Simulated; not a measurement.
# As started on a F site in rocksalt LiF, 64 atoms, charge −1

All numbers come from an electronic-structure code (PAW, plane waves, no spin–orbit coupling) at the single k point (¼, ¼, ¼) without its symmetry partners. The atoms were relaxed with PBEsol in a fixed cell; other functionals are single points on those atoms unless said otherwise. The valence top and gap of the host come from its small cell on a dense mesh, with the band extrema sought between the mesh points, lined up by the mean potential, PBEsol gap 9.05 eV, HSE06 gap 11.54 eV. The charge correction uses an assumed dielectric constant of 9.0.

Cell: a = 8.015 Å, b = 8.015 Å, c = 8.015 Å, α = 90.00°, β = 90.00°, γ = 90.00°.

Nearest atoms after relaxation, from the placed atom (for vacancies from the middle of the vacant sites): Li at 2.24 Å, Li at 2.24 Å, Li at 2.24 Å, Li at 2.24 Å, Li at 2.24 Å, Li at 2.25 Å, F at 2.97 Å, F at 2.97 Å.

Chemical potentials μ are those of reference phases of the elements at zero temperature by the same functional (the usual solids, diamond for C, grey Sn, and the molecules H2, N2, O2, F2, Cl2, Br2 and S8).

```csv
functional,E(defect) − E(host) − Σ nμ + q·E_VBM (eV),monopole (eV),alignment (eV),formation energy at E_F = VBM (eV),moment (μB),"wall time, shared host"
PBEsol,16.67,0.28,0.01,16.96,1.0,6.3 s on NVIDIA GB200 (relaxation)
```

**Question.** Estimate the formation energy and moment that HSE06 gives on these atoms.

**Answer.** 18.74 eV at E_F = VBM (18.45 eV before the monopole term 0.28 eV and the alignment 0.01 eV), moment 1.0 μB.

**Question.** How does the monopole term follow by hand for this cubic cell?

**Answer.** q²·α·e²/(4πε₀)/(2εL) with the Madelung constant α = 2.837 and e²/4πε₀ = 14.40 eV·Å: 1 × 2.837 × 14.40 / (2 × 9.0 × 8.015) = 0.28 eV.

HSE06 one-electron levels near the gap (the ten most localised at most), from the host's valence top, not corrected for the charge's images:

```tsv
level (eV)	spin	filling	atoms sharing it	element of the atom with most weight
5.72	up	1.00	3.2	As
6.19	up	1.00	3.6	As
6.23	up	1.00	3.6	As
6.48	down	1.00	3.7	As
6.51	down	1.00	3.6	As
8.44	down	0.00	3.7	As
```

PBEsol tends to spread a hole over several anions where a hybrid would trap it on one, and single points on PBEsol atoms lack that distortion.

All elements are taken at their own reference at once; growth conditions shift these energies, within the limits that competing phases set.

One k point and a cell of this size can leave errors of several tenths of an eV in such numbers.
